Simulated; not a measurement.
# ZnCd2Se2S: competing structures

Computed with DFT PBE, scalar-relativistic, plane waves, PAW. Settings: cutoff 420 eV, Γ-centred meshes spaced at most about 0.3 Å⁻¹, and about 0.25 Å⁻¹ or finer for metals (2π included), Gaussian smearing. No spin polarisation.

Formation energies are uncorrected and refer to the elements' standard structures at the same level.

Temperature and zero-point effects are left out. Larger cells and other orderings weren't all tried, so the list isn't exhaustive. No dispersion correction is applied, so the spacing and binding between layers, chains or molecules are poorly described (P6/mmm), and this can change margins and order among such cells. Kohn–Sham gaps at this level usually fall short of measured ones. The zero gap of P-3m1 at 21.2 Å³/atom, P-3m1 at 25.4 Å³/atom may come from the functional, which often closes small gaps. The reference forms of S and Se are held partly by dispersion forces, which this level lacks.

Invented guesses were relaxed alike, and ends that match in structure were merged. ΔE counts from the first row. Coordination counts S or Se atoms around Cd and Zn (for each partner element, those within 1.25 times its shortest distance or 1.15 times the sum of covalent radii, where it is the nearest in units of that sum or under 1.3; the shortest distance is added where it is long for a bond). The ends were matched against large subsets of the Crystallography Open Database and the Materials Project, so a missing match doesn't prove that a structure is unreported.

| # | reached from | type and space group | atoms | Å³/atom | coordination | ΔE (meV/atom) | gap on mesh (eV) | in databases |
| --- | --- | --- | --- | --- | --- | --- | --- | --- |
| 1 | a relaxed cell, shaken at random and relaxed again | R3m (No. 160) | 6 | 26.4 | Zn 4, Cd 4 | 0 | 0.67 | no match |
| 2 | LiSmCu2P2 type (P-3m1) | P-3m1 (No. 164) | 6 | 21.2 | Zn 6, Cd 6 | 188 | 0.00 | no match |
| 3 | random cell | P-3m1 (No. 164) | 6 | 25.4 | Zn 6, Cd 4 | 476 | 0.00 | no match |
| 4 | PrSi2Mo2C type (P4/mmm) | P4/mmm (No. 123) | 6 | 25.2 | Zn 2 from 2.8 Å, Cd 6 | 574 | 0.00 | no match |
| 5 | CeSi2Mo2C type (P4/mmm) | P4/mmm (No. 123) | 6 | 25.0 | Zn 2 from 2.9 Å, Cd 4 | 743 | 0.00 | no match |
| 6 | random cell | P6/mmm (No. 191) | 6 | 36.1 | Zn 2 from 5.0 Å, Cd 1 | 1094 | 0.00 | no match |

The lowest: Space group R3m (No. 160), trigonal, a = 4.201 Å, c = 31.093 Å. Around Zn lie 4 Se at 2.48–2.54 Å; around Cd on its first site lie 1 S at 2.56 Å and 3 Se at 2.64 Å; around Cd on its second site lie 3 S at 2.57 Å and 1 Se at 2.68 Å; around Se on its first site lie 1 Zn at 2.48 Å and 3 Cd at 2.64 Å; around S lie 4 Cd at 2.56–2.57 Å; 1 more site not described. Its energy over the elements is −0.649 eV/atom. Whether it is stable depends on the other phases of the system, which aren't compared here. An observed structure of this formula, if there is one, may be missing.

```cif
data_structure
_symmetry_space_group_name_H-M 'R3m:H'
_symmetry_Int_Tables_number 160
_cell_length_a 4.2009
_cell_length_b 4.2009
_cell_length_c 31.0934
_cell_angle_alpha 90.000
_cell_angle_beta 90.000
_cell_angle_gamma 120.000
_cell_volume 475.20
loop_
_atom_site_label
_atom_site_type_symbol
_atom_site_symmetry_multiplicity
_atom_site_Wyckoff_symbol
_atom_site_fract_x
_atom_site_fract_y
_atom_site_fract_z
_atom_site_occupancy
Zn1 Zn 3 a 0.00000 0.00000 0.26445 1
Cd1 Cd 3 a 0.66667 0.33333 0.15144 1
Cd2 Cd 3 a 0.00000 0.00000 0.04175 1
Se1 Se 3 a 0.00000 0.00000 0.18461 1
Se2 Se 3 a 0.66667 0.33333 0.28883 1
S1 S 3 a 0.66667 0.33333 0.06925 1
```

The second: Space group P-3m1 (No. 164), trigonal, a = 3.903 Å, c = 9.641 Å. Around Zn lie 6 Se at 2.70 Å; around Cd lie 3 S at 2.75 Å and 3 Se at 2.85 Å; around Se lie 3 Zn at 2.70 Å and 3 Cd at 2.85 Å; S is surrounded by 6 Cd at 2.75 Å. Counting S or Se atoms around Cd and Zn, the first has Zn 4, Cd 4 and the second has Zn 6, Cd 6. Shaken at random and relaxed again, row 3 falls into row 1, 0.48 eV/atom lower, so it is a saddle point or a shallow minimum. Cells without such a test can be saddle points.

```yaml
crystal:
  lattice:
    - [3.90301, 0.00000, 0.00000]
    - [-1.95150, 3.38010, 0.00000]
    - [0.00000, 0.00000, 9.64127]
  atoms:
    - { symbol: Zn, position: [0.00000, 0.00000, 0.50000] }
    - { symbol: Cd, position: [0.66667, 0.33333, 0.83603] }
    - { symbol: Cd, position: [0.33333, 0.66667, 0.16397] }
    - { symbol: Se, position: [0.66667, 0.33333, 0.34542] }
    - { symbol: Se, position: [0.33333, 0.66667, 0.65458] }
    - { symbol: S, position: [0.00000, 0.00000, 0.00000] }
```

Some candidate types were left out of the draw beforehand, so a known form may be missing.
